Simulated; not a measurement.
input.yaml

```yaml
crystal:
  lattice:
    - [-1.4636513664, 1.4636513664, 1.4636513664]
    - [1.4636513664, -1.4636513664, 1.4636513664]
    - [1.4636513664, 1.4636513664, -1.4636513664]
  atoms:
    - { symbol: V, position: [0.0, 0.0, 0.0] }
hamiltonian:
  xc: lda
  pseudopotentials:
    kind: paw
    paw:
      V: "pseudopotentials/V.paw"
basis:
  ecutwfc: 420
  fft_grid_basis: typed
kpoints:
  mp_grid: { grid: [15, 15, 15], shift: [0, 0, 0] }
magnetization:
  spin_polarized: false
scf:
  occupations: { method: cold, width: 0.2 }
  lower_state_search: "off"
output:
  stress: true
```

Terminal output

```
Warning: the record states the generating functional pbe (its physics header spells it `PBE`), which answers neither for hamiltonian.xc's functional nor for the lda family's — results may be inconsistent (PPs are generated against a specific XC)
Engine: dft, aarch64-unknown-linux-gnu
Pseudopotentials: kind: paw
Pseudopotential: V, paw, valence charge 13, recommended cutoff 420 eV (normal) 
Functional definition: SPW92
  exchange = slater_x
  correlation = pw_c
Crystal: 1 atoms, lattice volume = 12.542 Å³
Basis set: ecut = 420 eV, 225 PW (Γ)
Bands: 11, of which v1, the nominal top of the filled ones, is band 7 counted from 1 (6 counted from 0)
Symmetry: 48 space group operations
Space group: Im-3m (ITA 229), of the structure as read, at distance tolerance 2.3e-5 Å
k-points: 120 of 3375
Non-local potential: V, projectors of the file, l = 0: 3, l = 1: 2, l = 2: 3, l = 3: 1
PAW form: soft (Blöchl's): semilocal exchange-correlation on the pseudo side does not see the compensation charge
PAW frozen core: V, regenerated for the run's functional, and the local potential with it (the file was generated under x = pbe(κ = 0.804, μ = 0.2195149727645171), c = pbe(β = 0.06672455060314922))
PAW one-centre angular grid: V, 590 points (default); XC on 64 Gauss nodes
Initial density: superposition of atomic densities (neutral atoms: chi_scale 0, normalization atom), corrected by the library's trained network
Initial wavefunctions: pseudopotential atomic-orbital guess
Functional: x = slater, c = lda
SCF iter   1: F=—  HF=-2860.457988 eV  |F-HF|=—  |Δ(HF+E_count)|=         —  Δρ=9.08e-3  dr2=2.36e-3  ethr=1.77e-3  ⟨swp⟩=4.1  Hψ=6685  notcnv=0
SCF iter   2: F=—  HF=-2860.457549 eV  |F-HF|=—  |Δ(HF+E_count)|=   4.39e-4  S|Δr|=    0.00e0  Δρ=4.15e-3  dr2=5.36e-4  ethr=1.82e-5  ⟨swp⟩=1.0  Hψ=2280  notcnv=0
SCF iter   3: F=—  HF=-2860.457567 eV  |F-HF|=—  |Δ(HF+E_count)|=   1.82e-5  S|Δr|=    0.00e0  Δρ=1.85e-3  dr2=2.88e-4  ethr=4.12e-6  ⟨swp⟩=2.5  Hψ=1851  notcnv=0
SCF iter   4: F=—  HF=-2860.457472 eV  |F-HF|=—  |Δ(HF+E_count)|=   9.56e-5  S|Δr|=    0.00e0  Δρ=7.31e-5  dr2=1.26e-7  ethr=2.21e-6  ⟨swp⟩=2.9  Hψ=2137  notcnv=0
SCF iter   5: F=—  HF=-2860.457469 eV  |F-HF|=—  |Δ(HF+E_count)|=   2.37e-6  S|Δr|=    0.00e0  Δρ=1.57e-5  dr2=5.89e-9  ethr=7.69e-10  ⟨swp⟩=3.2  Hψ=3416  notcnv=0
SCF iter   6: F=-2860.457469 eV  HF=-2860.457469 eV  |F-HF|=3.37e-11  |Δ(HF+E_count)|=  6.69e-10  S|Δr|=    0.00e0  Δρ=8.17e-7  dr2=4.71e-11  ethr=4.53e-11  ⟨swp⟩=2.0  Hψ=3387  notcnv=0
SCF 1 converged in 6 iterations: F = -2860.457469 eV  dr2 = 4.71e-11
SCF converged after 6 iterations
Stability not checked: this state was not tested for a lower state beside it, because cold or Methfessel-Paxton smearing, or corrected tetrahedra, fill the levels in a way that the test cannot read (fill_not_monotonic; see scf.lower_state_search)
Free energy (F): -2860.457469 eV
Harris-Foulkes:  -2860.457469 eV  (|F-HF|=3.37e-11)
Internal energy: -2860.462046 eV  (E = F + TS)
E sigma→0 (E₀):  -2860.458995 eV
Entropy (-TS):   0.004577 eV (4.577 meV/atom)
Fermi energy:    17.609325 eV
--- Per-component energies (eV) ---
  E_band       = -127.031889
  E_kinetic    = 338.347160
  E_local      = -848.121404  (includes V_loc(G=0)·N_el)
  E_nonlocal   = -40.377821
  E_hartree    = 394.170953
  E_xc         = -130.080044
  E_vxc        = -165.861595  (∫ρ·V_xc dr)
  E_paw        = -1062.054331  (= ΣΔE_a)
  E_vpaw       = -199.360129  (= ΣTr[D̂ρ^β])
  E_aug_tail   = 0.000252  (compensation charges beyond the density's cutoff)
  E_ewald      = -1512.692962
  E_core_change = 0.346150  (= ΣΔE_core)
  E_smearing   = 0.004577  (= −TS)
  E_closure    = 0.000000  (closes the sum)
  Σ components = -2860.457469   (vs F -2860.457469, Δ=0.00e0)
--- Stress (GPa, compression-positive) ---
       -0.366881       0.000000      -0.000000
       -0.000000      -0.366881      -0.000000
        0.000000      -0.000000      -0.366881
  P = ⅓ Tr σ = -0.3669 GPa (-3.669 kbar)
```

Launched by

```sh
dft run input.yaml --threads 2 --pin off --max-ram 5120MiB --backend cpu --events-out ev --progress --plain --runs-dir out
```

On 2 threads of Arm Neoverse V2 (shared host) this took about 0.59 s of wall time and 1 s of CPU time, with 0.26 GiB at the peak.
